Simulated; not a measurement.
## VF3 in the ReO3-type structure

Method: PBE, scalar-relativistic; collinear spin; PAW, 420 eV, Γ-centred 8×8×8 mesh, 0.05 eV Gaussian smearing; PAW files: the program's generated set soft_2.

```xyz
4
Lattice="3.8797 0.0000 0.0000 0.0000 3.8797 0.0000 0.0000 0.0000 3.8797" Properties=species:S:1:pos:R:3 pbc="T T T"
V     0.0000    0.0000    0.0000
F     1.9399    0.0000    0.0000
F     0.0000    0.0000    1.9399
F     0.0000    1.9399    0.0000
```

This is a trial structure; measured cells of the compound in the Crystallography Open Database are in space group R-3c. The ideal cubic cell shuts out tilts of the octahedra, which such structures often take.

Magnetic state: ferromagnetic, site spin moments V 1.52 μB.

The cell above was scaled in volume, its shape and atoms being fixed by the lattice's symmetry. Energies are counted from the cell above.

The cell is relaxed to zero pressure at this level.

```json
{"V (Å³/atom)": "13.797", "ΔE (meV/atom)": "16.39", "P from the stress (GPa)": "6.94"}
{"V (Å³/atom)": "14.016", "ΔE (meV/atom)": "8.38", "P from the stress (GPa)": "4.83"}
{"V (Å³/atom)": "14.308", "ΔE (meV/atom)": "1.95", "P from the stress (GPa)": "2.28"}
{"V (Å³/atom)": "14.600", "ΔE (meV/atom)": "0.00", "P from the stress (GPa)": "0.00"}
{"V (Å³/atom)": "14.892", "ΔE (meV/atom)": "1.84", "P from the stress (GPa)": "-2.04"}
{"V (Å³/atom)": "15.184", "ΔE (meV/atom)": "7.22", "P from the stress (GPa)": "-3.86"}
{"V (Å³/atom)": "15.622", "ΔE (meV/atom)": "21.15", "P from the stress (GPa)": "-6.25"}
{"V (Å³/atom)": "16.060", "ΔE (meV/atom)": "41.11", "P from the stress (GPa)": "-8.28"}
```

**Question.** Do the energies and the pressures agree? Compare −ΔE/ΔV between neighbouring points (1 meV/Å³ = 0.1602 GPa) with the mean of their pressures.

**Answer.** 
```
interval (Å³/atom)  −ΔE/ΔV (GPa)  mean P (GPa)
    13.80 to 14.02           5.9           5.9
    14.02 to 14.31           3.5           3.6
    14.31 to 14.60           1.1           1.1
    14.60 to 14.89          -1.0          -1.0
    14.89 to 15.18          -2.9          -3.0
    15.18 to 15.62          -5.1          -5.1
    15.62 to 16.06          -7.3          -7.3
```
They differ by 0.07 GPa at most.

**Question.** What do the two routes give for V0, B0 and B0′?

**Answer.** A third-order Birch–Murnaghan fit of the energies: V0 = 14.60 Å³/atom, B0 = 107 GPa, B0′ = 4.4. A polynomial of P in ln V, with B = −dP/d ln V at P = 0: V0 = 14.60 Å³/atom, B0 = 108 GPa, B0′ = 4.5.

B0·V0 = 107.4 GPa × 14.60 Å³ = 9.79 eV/atom sets the scale: near the minimum ΔE ≈ ½ B0 V0 x², with x = V/V0 − 1, and a pressure of 1.1 GPa squeezes the volume by about 1 %. At the ends of the curve: x = −5.5 % predicts 14.8 meV/atom and the run gives 16.4; x = +10.0 % predicts 48.9 meV/atom and the run gives 41.1. The curve is steeper than the parabola on the compressed side and flatter on the expanded side: the bulk modulus rises with pressure.

The run wasn't fully tested for a lower electronic state. Site moments are of spin, integrated over atomic spheres. The moments were started parallel, and the real magnetic order may be another. The run is a metal.

Cost: 8 of the runs behind this (inputs of 4 atoms) took 4.3 to 23 s of wall time each (median 4.8 s), on 2 threads of Arm Neoverse V2. Launch command: `dft run input.yaml --threads 2 --pin off --max-ram 2662MiB --backend cpu --events-out ev --progress --plain --runs-dir out`. The hosts were shared, so the times are rough. The program was a development build.
